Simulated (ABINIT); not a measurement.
# ZrAs (P6mm) in ABINIT: single point with LDA

Aim: the single point of ZrAs with LDA.

Program: ABINIT 10.8.3 (patched build). These are calculated values, not measurements. Logs are shortened: lines on timing, memory, paths and dates and some standing lists are left out, and cuts for length are marked. The log counts tension as positive stress, the text compression.

## Step 1: The structure

The structure is hexagonal, space group P6mm (No. 183). The conventional cell has a = 2.949 Å, b = 2.949 Å, c = 5.810 Å, α = 90.00°, β = 90.00°, γ = 120.00°. Zr (site symmetry 6mm) is surrounded by 1 As at 2.34 Å. Around As (site symmetry 6mm) lie 1 Zr at 2.34 Å.

The cell was built by a generator and needn't be a form met in nature.

## Step 2: Single point, LDA, spin-orbit coupling, no magnetisation

File run.abi:

```
# Pseudopotentials
pp_dirpath "./"
pseudos "Zr.hgh, As.hgh"

# Structure
acell 3*1.0 Angstrom
rprim
     2.9485508000     0.0000000000     0.0000000000
    -1.4742754000     2.5535199000     0.0000000000
     0.0000000000     0.0000000000     5.8100822700
ntypat 2
znucl 40 33
natom 2
typat 1 2
xred
     0.0000000000     0.0000000000     0.3886288900
     0.0000000000     0.0000000000     0.9860846100

# Plane-wave basis
ecut 489.804952 eV

# k points
kptopt 1
ngkpt 8 8 4
nshiftk 1
shiftk 0.0 0.0 0.0

# Exchange and correlation
ixc 7

# Bands and occupations
nband 18
occopt 3
tsmear 0.00183747

# Spin
nspinor 2
nspden 1
so_psp 2*1

# SCF cycle
nstep 100
tolvrs 1.0e-10

# Output
iomode 3
prtwf 0
prtden 0
prteig 0
prtebands 0
enunit 1
```

Potentials or basis: HGH LDA.

The run is started by

```sh
> abinit run.abi > log 2>&1
```

run.abo:

```text
.Version 10.8.3 of ABINIT
 Symmetries : space group P6 m m (#183); Bravais hP (primitive hexag.)
================================================================================
 Values of the parameters that define the memory need of the present run
     intxc =       0    ionmov =       0      iscf =       7    lmnmax =      11
     lnmax =      11     mgfft =      45  mpssoang =       5    mqgrid =    3001
     natom =       2  nloc_mem =       1    nspden =       1   nspinor =       2
    nsppol =       1      nsym =      12    n1xccc =       0    ntypat =       2
    occopt =       3   xclevel =       1
       mpw =        1089          nfft =       25920          nkpt =          30
================================================================================
================================================================================

--------------------------------------------------------------------------------
------------- Echo of variables that govern the present computation ------------
--------------------------------------------------------------------------------
 -outvars: echo values of preprocessed input variables --------
            acell      1.8897261259E+00  1.8897261259E+00  1.8897261259E+00 Bohr
              amu      9.12240000E+01  7.49215900E+01
             ecut      1.80000000E+01 Hartree
           enunit           1
              ixc           7
         kptrlatt        8    0    0      0    8    0      0    0    4
          kptrlen      4.39178570E+01
            natom           2
            nband          18
            ngfft          24      24      45
             nkpt          30
          nspinor           2
            nstep         100
             nsym          12
           ntypat           2
           occopt           3
           prtden           0
        prtebands           0
           prteig           0
            prtwf           0
            rprim      2.9485508000E+00  0.0000000000E+00  0.0000000000E+00
                      -1.4742754000E+00  2.5535199000E+00  0.0000000000E+00
                       0.0000000000E+00  0.0000000000E+00  5.8100822700E+00
          spgroup         183
           tolvrs      1.00000000E-10
           tsmear      1.83747000E-03 Hartree
            typat      1  2
           xangst      0.0000000000E+00  0.0000000000E+00  2.2579658234E+00
                       0.0000000000E+00  0.0000000000E+00  5.7292327093E+00
            xcart      0.0000000000E+00  0.0000000000E+00  4.2669370079E+00
                       0.0000000000E+00  0.0000000000E+00  1.0826680732E+01
             xred      0.0000000000E+00  0.0000000000E+00  3.8862889000E-01
                       0.0000000000E+00  0.0000000000E+00  9.8608461000E-01
            znucl       40.00000   33.00000

================================================================================

 chkinp: Checking input parameters for consistency.

================================================================================
== DATASET  1 ==================================================================

--- !DatasetInfo
iteration_state: {dtset: 1, }
dimensions: {natom: 2, nkpt: 30, mband: 18, nsppol: 1, nspinor: 2, nspden: 1, mpw: 1089, }
cutoff_energies: {ecut:  18.0, pawecutdg:  -1.0, }
electrons: {nelect:   9.00000000E+00, charge:   0.00000000E+00, occopt:   3.00000000E+00, tsmear:   1.83747000E-03, }
meta: {optdriver: 0, ionmov: 0, optcell: 0, iscf: 7, paral_kgb: 0, }
...

 Exchange-correlation functional for the present dataset will be:
  LDA: Perdew-Wang 92 LSD fit to Ceperley-Alder data - ixc=7
  J.P.Perdew and Y.Wang, PRB 45, 13244 (1992)

 Real(R)+Recip(G) space primitive vectors, cartesian coordinates (Bohr,Bohr^-1):
 R(1)=  5.5719535  0.0000000  0.0000000  G(1)=  0.1794703  0.1036172  0.0000000
 R(2)= -2.7859767  4.8254533  0.0000000  G(2)=  0.0000000  0.2072344  0.0000000
 R(3)=  0.0000000  0.0000000 10.9794643  G(3)=  0.0000000  0.0000000  0.0910791
 Unit cell volume ucvol=  2.9520706E+02 bohr^3
 Angles (23,13,12)=  9.00000000E+01  9.00000000E+01  1.20000000E+02 degrees

 getcut: wavevector=  0.0000  0.0000  0.0000  ngfft=  24  24  45
         ecut(hartree)=     18.000   => boxcut(ratio)=   2.09831

--- Pseudopotential description ------------------------------------------------
- pspini: atom type   1  psp file is ./Zr.hgh
    3    1    2    0      2001   0.00000      pspcod,pspxc,lmax,lloc,mmax,r2well

 pspatm : COMMENT -
  the projectors are not normalized,
  so that the KB energies are not consistent with
  definition in PRB44, 8503 (1991).
  However, this does not influence the results obtained hereafter.

- pspini: atom type   2  psp file is ./As.hgh
    3    1    2    0      2001   0.00000      pspcod,pspxc,lmax,lloc,mmax,r2well

 pspatm : COMMENT -
  the projectors are not normalized,
  so that the KB energies are not consistent with
  definition in PRB44, 8503 (1991).
  However, this does not influence the results obtained hereafter.

   1.56888711E+02                                ecore*ucvol(ha*bohr**3)
--------------------------------------------------------------------------------

================================================================================

--- !BeginCycle
iteration_state: {dtset: 1, }
solver: {iscf: 7, nstep: 100, nline: 4, wfoptalg: 0, }
tolerances: {tolvrs: 1.00E-10, }
...

     iter   Etot(hartree)      deltaE(h)  residm     vres2
 ETOT  1  -8.7219450106622    -8.722E+00 5.485E-02 4.785E+03
 ETOT  2  -8.8008620894113    -7.892E-02 9.098E-03 4.228E+03
 ETOT  3  -9.4074496773709    -6.066E-01 1.596E-02 4.146E+00
 ETOT  4  -9.4083911083685    -9.414E-04 3.630E-03 7.173E-01
 ETOT  5  -9.4084737815835    -8.267E-05 3.955E-04 1.366E-01
 ETOT  6  -9.4084943987017    -2.062E-05 1.338E-03 3.051E-03
 ETOT  7  -9.4084947761514    -3.774E-07 1.767E-03 1.666E-04
 ETOT  8  -9.4084948011711    -2.502E-08 1.187E-03 2.202E-06
 ETOT  9  -9.4084948015013    -3.303E-10 8.756E-04 3.510E-09
 ETOT 10  -9.4084948015023    -9.539E-13 3.207E-04 5.169E-11

 At SCF step   10       vres2   =  5.17E-11 < tolvrs=  1.00E-10 =>converged.

 Cartesian components of stress tensor (hartree/bohr^3)
  sigma(1 1)= -6.06025550E-05  sigma(3 2)=  0.00000000E+00
  sigma(2 2)= -6.06025589E-05  sigma(3 1)=  0.00000000E+00
  sigma(3 3)= -3.96820004E-04  sigma(2 1)=  0.00000000E+00

--- !ResultsGS
iteration_state: {dtset: 1, }
comment   : Summary of ground state results
lattice_vectors:
- [  5.5719535,   0.0000000,   0.0000000, ]
- [ -2.7859767,   4.8254533,   0.0000000, ]
- [  0.0000000,   0.0000000,  10.9794643, ]
lattice_lengths: [   5.57195,    5.57195,   10.97946, ]
lattice_angles: [ 90.000,  90.000, 120.000, ] # degrees, (23, 13, 12)
lattice_volume:   2.9520706E+02
convergence: {deltae: -9.539E-13, res2:  5.169E-11, residm:  3.207E-04, diffor: null, }
etotal    :  -9.40849480E+00
entropy   :   0.00000000E+00
fermie    :   2.19540963E-01
cartesian_stress_tensor: # hartree/bohr^3
- [ -6.06025550E-05,   0.00000000E+00,   0.00000000E+00, ]
- [  0.00000000E+00,  -6.06025589E-05,   0.00000000E+00, ]
- [  0.00000000E+00,   0.00000000E+00,  -3.96820004E-04, ]
pressure_GPa:   5.0803E+00
xred      :
- [  0.0000E+00,   0.0000E+00,   3.8863E-01, Zr]
- [  0.0000E+00,   0.0000E+00,   9.8608E-01, As]
cartesian_forces: # hartree/bohr
- [ -0.00000000E+00,  -0.00000000E+00,   6.51819087E-02, ]
- [ -0.00000000E+00,  -0.00000000E+00,  -6.51819087E-02, ]
force_length_stats: {min:   6.51819087E-02, max:   6.51819087E-02, mean:   6.51819087E-02, }
...

 Integrated electronic density in atomic spheres:
 ------------------------------------------------
 Atom  Sphere_radius  Integrated_density
    1        2.00000          1.29063385
    2        2.00000          2.39821688
================================================================================

 ----iterations are completed or convergence reached----

 Mean square residual over all n,k,spin=   18.712E-07; max=  32.066E-05
 reduced coordinates (array xred) for    2 atoms
       0.000000000000      0.000000000000      0.388628890000
       0.000000000000      0.000000000000      0.986084610000
 rms dE/dt=  4.1319E-01; max dE/dt=  7.1567E-01; dE/dt below (all hartree)
    1       0.000000000000      0.000000000000     -0.715659631654
    2       0.000000000000      0.000000000000      0.715665241642

 cartesian coordinates (angstrom) at end:
    1      0.00000000000000     0.00000000000000     2.25796582339878
    2      0.00000000000000     0.00000000000000     5.72923270928086

 cartesian forces (hartree/bohr) at end:
    1     -0.00000000000000    -0.00000000000000     0.06518190867484
    2     -0.00000000000000    -0.00000000000000    -0.06518190867484
 frms,max,avg= 3.7632793E-02 6.5181909E-02   0.000E+00  0.000E+00 -2.555E-07 h/b

 cartesian forces (eV/Angstrom) at end:
    1     -0.00000000000000    -0.00000000000000     3.35178850838626
    2     -0.00000000000000    -0.00000000000000    -3.35178850838626
 frms,max,avg= 1.9351560E+00 3.3517885E+00   0.000E+00  0.000E+00 -1.314E-05 e/A
 length scales=  1.889726125908  1.889726125908  1.889726125908 bohr
              =  1.000000000000  1.000000000000  1.000000000000 angstroms
 Fermi (or HOMO) energy (eV) =   5.97401   Average Vxc (eV)=  -9.37346
 Eigenvalues (   eV  ) for nkpt=  30  k points:
 kpt#   1, nband= 18, wtk=  0.00391, kpt=  0.0000  0.0000  0.0000 (reduced coord)
  -7.46269   -7.46269    1.94030    1.94030    2.32444    2.32444    6.32443    6.32443
   7.22846    7.22846    7.34378    7.34378    9.55676    9.55676    9.72210    9.72210
  12.25910   12.29619
 prteigrs : prtvol=0 or 1, do not print more k-points.

--- !EnergyTerms
iteration_state     : {dtset: 1, }
comment             : Components of total free energy in Hartree
kinetic             :  5.66040711795334E+00
hartree             :  8.87334887270655E-01
xc                  : -2.67697892947510E+00
Ewald energy        : -1.04511851254011E+01
psp_core            :  5.31453106384124E-01
local_psp           : -3.24755695824353E+00
non_local_psp       : -1.10704329515994E-01
internal            : -9.40723023102760E+00
'-kT*entropy'       : -1.26457047468710E-03
total_energy        : -9.40849480150229E+00
total_energy_eV     : -2.56018186036983E+02
band_energy         :  5.84956611720698E-01
...

 Cartesian components of stress tensor (hartree/bohr^3)
  sigma(1 1)= -6.06025550E-05  sigma(3 2)=  0.00000000E+00
  sigma(2 2)= -6.06025589E-05  sigma(3 1)=  0.00000000E+00
  sigma(3 3)= -3.96820004E-04  sigma(2 1)=  0.00000000E+00

-Cartesian components of stress tensor (GPa)         [Pressure=  5.0803E+00 GPa]
- sigma(1 1)= -1.78298873E+00  sigma(3 2)=  0.00000000E+00
- sigma(2 2)= -1.78298884E+00  sigma(3 1)=  0.00000000E+00
- sigma(3 3)= -1.16748476E+01  sigma(2 1)=  0.00000000E+00

== END DATASET(S) ==============================================================
================================================================================

 -outvars: echo values of variables after computation  --------
            acell      1.8897261259E+00  1.8897261259E+00  1.8897261259E+00 Bohr
           etotal     -9.4084948015E+00
            fcart     -0.0000000000E+00 -0.0000000000E+00  6.5181908675E-02
                      -0.0000000000E+00 -0.0000000000E+00 -6.5181908675E-02
            rprim      2.9485508000E+00  0.0000000000E+00  0.0000000000E+00
                      -1.4742754000E+00  2.5535199000E+00  0.0000000000E+00
                       0.0000000000E+00  0.0000000000E+00  5.8100822700E+00
           strten     -6.0602555022E-05 -6.0602558906E-05 -3.9682000367E-04
                       0.0000000000E+00  0.0000000000E+00  0.0000000000E+00
           xangst      0.0000000000E+00  0.0000000000E+00  2.2579658234E+00
                       0.0000000000E+00  0.0000000000E+00  5.7292327093E+00
             xred      0.0000000000E+00  0.0000000000E+00  3.8862889000E-01
                       0.0000000000E+00  0.0000000000E+00  9.8608461000E-01
 Calculation completed.
```

Wall time 27 s (1 thread of Intel Xeon 6975P-C (Granite Rapids), shared host); peak memory 0.07 GiB.

Results:

* Free energy: -256.0182 eV
* Pressure: 5.1 GPa
* Largest force: 3.352 eV/Å
* Band gap on the k mesh: none (metal or under the smearing width)
* Valence electrons inside the program's atomic spheres: Zr 1.29; As 2.40

Forces on the atoms (eV/Å):
```
Zr   0.000  0.000  3.352
As   0.000  0.000 -3.352
```

Caveat: HGH potentials are hard and often keep d shells in the core, so these values are rough; forces of over 1 eV/Å show positions far from the minimum, so gaps and moduli don't describe the material at rest.
